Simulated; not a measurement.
Input

```yaml
crystal:
  lattice:
    - [4.7686371176, 0.0, 0.0]
    - [0.0, 4.7686371176, 0.0]
    - [0.0, 0.0, 4.7686371176]
  atoms:
    - { symbol: Ru, position: [0.0, 0.0, 0.0] }
    - { symbol: Ru, position: [0.5, 0.5, 0.5] }
    - { symbol: Ru, position: [0.25, 0.0, 0.5] }
    - { symbol: Ru, position: [0.75, 0.0, 0.5] }
    - { symbol: Ru, position: [0.5, 0.25, 0.0] }
    - { symbol: Ru, position: [0.5, 0.75, 0.0] }
    - { symbol: Ru, position: [0.0, 0.5, 0.25] }
    - { symbol: Ru, position: [0.0, 0.5, 0.75] }
hamiltonian:
  xc: revpbe
  pseudopotentials:
    kind: paw
    paw:
      Ru: "pseudopotentials/Ru.paw"
basis:
  ecutwfc: 420
  fft_grid_basis: typed
kpoints:
  mp_grid: { grid: [6, 6, 6], shift: [0, 0, 0] }
magnetization:
  spin_polarized: false
scf:
  occupations: { method: fermi_dirac, width: 0.1 }
relax:
  max_steps: 60
  f_tol: 0.01
  cell: {}
```

Output

```
Engine: dft, aarch64-unknown-linux-gnu
Pseudopotentials: kind: paw
Pseudopotential: Ru, paw, valence charge 16, recommended cutoff 420 eV (normal) 
Functional definition: revPBE
  parameter kappa = 1.245
  parameter beta = 0.06672455060314922
  exchange = pbe_x(kappa = kappa, mu = beta*pi^2/3)
  correlation = pbe_c(beta = beta)
Crystal: 8 atoms, lattice volume = 108.438 Å³
Basis set: ecut = 420 eV, 2103 PW (Γ), exchange–correlation on 64×64×64 points (8 copies of the dense FFT grid, shifted against one another)
Bands: 77, of which v1, the nominal top of the filled ones, is band 64 counted from 1 (63 counted from 0)
Symmetry: 48 space group operations
Space group: Pm-3n (ITA 223), of the structure as read, at distance tolerance 4.8e-5 Å
k-points: 20 of 216
Non-local potential: Ru, projectors of the file, l = 0: 3, l = 1: 2, l = 2: 2, l = 3: 1
PAW form: soft (Blöchl's): semilocal exchange-correlation on the pseudo side does not see the compensation charge
PAW frozen core: Ru, regenerated for the run's functional, and the local potential with it (the file was generated under x = pbe(κ = 0.804, μ = 0.2195149727645171), c = pbe(β = 0.06672455060314922))
PAW one-centre angular grid: Ru, 590 points (default); XC on 64 Gauss nodes
Initial density: superposition of atomic densities (neutral atoms: chi_scale 0, normalization atom), corrected by the library's trained network
Initial wavefunctions: pseudopotential atomic-orbital guess
Functional: x = revpbe(κ = 1.245, μ = 0.2195149727645171), c = pbe(β = 0.06672455060314922)
SCF iter   1: F=—  HF=-47067.728063 eV  |F-HF|=—  |Δ(HF+E_count)|=         —  Δρ=9.90e-3  dr2=1.10e-1  ethr=1.77e-3  ⟨swp⟩=5.2  Hψ=4760  notcnv=0
SCF iter   2: F=—  HF=-47067.722973 eV  |F-HF|=—  |Δ(HF+E_count)|=   5.09e-3  Δρ=4.32e-3  dr2=2.28e-2  ethr=8.56e-5  ⟨swp⟩=1.1  Hψ=1781  notcnv=0
SCF iter   3: F=—  HF=-47067.721832 eV  |F-HF|=—  |Δ(HF+E_count)|=   1.14e-3  Δρ=7.19e-4  dr2=4.25e-4  ethr=1.78e-5  ⟨swp⟩=2.0  Hψ=2341  notcnv=0
SCF iter   4: F=—  HF=-47067.721827 eV  |F-HF|=—  |Δ(HF+E_count)|=   5.43e-6  Δρ=1.10e-4  dr2=1.59e-5  ethr=3.32e-7  ⟨swp⟩=2.3  Hψ=2482  notcnv=0
SCF iter   5: F=—  HF=-47067.721594 eV  |F-HF|=—  |Δ(HF+E_count)|=   2.33e-4  Δρ=3.39e-5  dr2=1.16e-6  ethr=1.25e-8  ⟨swp⟩=2.5  Hψ=2330  notcnv=0
SCF iter   6: F=-47067.721593 eV  HF=-47067.721594 eV  |F-HF|=8.93e-9  |Δ(HF+E_count)|=   2.90e-8  Δρ=7.96e-6  dr2=3.65e-8  ethr=7.81e-11  ⟨swp⟩=4.0  Hψ=5538  notcnv=0
SCF 1 converged in 6 iterations: F = -47067.721593 eV  dr2 = 3.65e-8
relax step   1: F+E_penalty+E_count = -47067.72159350 eV  Δ(F+E_penalty+E_count) = +0.000e0 eV  max|allowed force component| = 2.252e-17 eV/Å  Δτ_max = 0.0000 Å  P = +18.624 GPa  Ω = 108.438 Å³  (6 SCF iters, dr2 threshold 1.00e-7 eV, accepted)
...
SCF iter   6: F=-47068.084379 eV  HF=-47068.084379 eV  |F-HF|=0.00e0  |Δ(HF+E_count)|=  1.46e-11  Δρ=4.45e-8  dr2=1.63e-12  ethr=1.00e-12  ⟨swp⟩=2.0  Hψ=4452  notcnv=0
SCF 5 converged in 6 iterations: F = -47068.084379 eV  dr2 = 1.63e-12
relax step   5: F+E_penalty+E_count = -47068.08437877 eV  Δ(F+E_penalty+E_count) = -3.345e-3 eV  max|allowed force component| = 2.374e-17 eV/Å  Δτ_max = 0.0000 Å  P = -0.035 GPa  Ω = 115.063 Å³  stress off target by 3.53e-2 GPa  SCF on the basis re-selected at this cell (its energy is not comparable with the rows above)  (6 SCF iters)
basis re-selected at this cell: Δ(F+E_penalty+E_count) = -3.345e-3 eV, ΔP = -0.037 GPa vs the last step (what re-selecting the basis moved, of the pressure what is left beyond the Pulay correction that the steps carried, after the strain that the cell walked since its last selection, with what the two solves' SCF thresholds leave and, on support functions, any second-order correction that the steps lacked; it is no measure of the basis error at this ecutwfc). The dense FFT grid was sized anew with the basis: this SCF ran on 36×36×36 points, the steps before it on 32×32×32, so part of this shift can come from that change (see relax.cell in the input reference). This SCF's stress stands 3.53e-2 GPa from its target on what of the cell is left free (relax.cell.stress_tol is 5.00e-2 GPa) and its largest allowed force component is 2.37e-17 eV/Å (relax.f_tol is 1.00e-2 eV/Å): within both
SCF converged after 6 iterations
Free energy (F): -47068.084379 eV
Harris-Foulkes:  -47068.084379 eV  (|F-HF|=0.00e0)
Internal energy: -47067.705323 eV  (E = F + TS)
E sigma→0 (E₀):  -47067.894851 eV
Entropy (-TS):   -0.379055 eV (-47.382 meV/atom)
Fermi energy:    22.119049 eV
--- Per-component energies (eV) ---
  E_band       = -596.183864
  E_kinetic    = 4106.829808
  E_local      = -10625.480323  (includes V_loc(G=0)·N_el)
  E_nonlocal   = 2744.880923
  E_hartree    = 3428.267188
  E_xc         = -1520.786048
  E_vxc        = -1907.200769  (∫ρ·V_xc dr)
  E_paw        = -27728.298720  (= ΣΔE_a)
  E_vpaw       = -1771.746568  (= ΣTr[D̂ρ^β])
  E_aug_tail   = -0.001365  (compensation charges beyond the density's cutoff)
  E_ewald      = -17472.540088
  E_core_change = -0.576700  (= ΣΔE_core)
  E_smearing   = -0.379055  (= −TS)
  E_closure    = 0.000000  (closes the sum)
  Σ components = -47068.084379   (vs F -47068.084379, Δ=0.00e0)
--- Forces (eV/Å), atoms counted from 1 ---
  atom   1  Ru    -0.00000000    -0.00000000    -0.00000000
  atom   2  Ru     0.00000000     0.00000000     0.00000000
  atom   3  Ru    -0.00000000    -0.00000000     0.00000000
  atom   4  Ru     0.00000000     0.00000000    -0.00000000
  atom   5  Ru     0.00000000     0.00000000     0.00000000
  atom   6  Ru    -0.00000000     0.00000000    -0.00000000
  atom   7  Ru    -0.00000000    -0.00000000    -0.00000000
  atom   8  Ru     0.00000000     0.00000000    -0.00000000
  max |Σ_I F_I| component: 2.23e-17 eV/Å
--- Stress (GPa, compression-positive) ---
       -0.035311       0.000000       0.000000
        0.000000      -0.035311       0.000000
        0.000000       0.000000      -0.035311
  P = ⅓ Tr σ = -0.0353 GPa (-0.353 kbar)
--- Relaxed structure (4 steps of the walk, 4 accepted, 1 SCFs on fresh bases) ---
  F+E_penalty+E_count = -47068.08437877 eV   max|allowed force component| = 2.374e-17 eV/Å   (the final SCF, on the basis selected at the relaxed cell)
  cell:  # Å, volume = 115.0629 Å³
    - [4.863830212937236, 1.661114577033991e-33, -8.66668474974256e-34]
    - [1.4043239177823595e-33, 4.863830212937236, 1.2839532962581572e-34]
    - [-8.66668474974256e-34, 1.2839532962581572e-34, 4.863830212937236]
  atoms:
    - { symbol: Ru, position: [6.337618544199728e-34, 7.467467396393489e-35, -6.936330630875362e-35] }
    - { symbol: Ru, position: [0.49999999999999994, 0.49999999999999994, 0.49999999999999994] }
    - { symbol: Ru, position: [0.24999999999999997, 3.1047836273455757e-34, 0.49999999999999994] }
    - { symbol: Ru, position: [0.75, 2.869190289769217e-34, 0.49999999999999994] }
    - { symbol: Ru, position: [0.49999999999999994, 0.24999999999999997, -3.9072734334650425e-35] }
    - { symbol: Ru, position: [0.49999999999999994, 0.75, -3.9072734334650425e-35] }
    - { symbol: Ru, position: [-2.2909874445343826e-34, 0.49999999999999994, 0.24999999999999997] }
    - { symbol: Ru, position: [-1.6851760050523194e-34, 0.49999999999999994, 0.75] }
```

Command:

```sh
dft run input.yaml --threads 4 --pin off --max-ram 8192MiB --backend cpu --events-out ev --progress --plain --runs-dir out
```

On 4 threads of Arm Neoverse N1 (shared host) this took about 20 s of wall time and 76 s of CPU time, with 0.57 GiB at the peak.
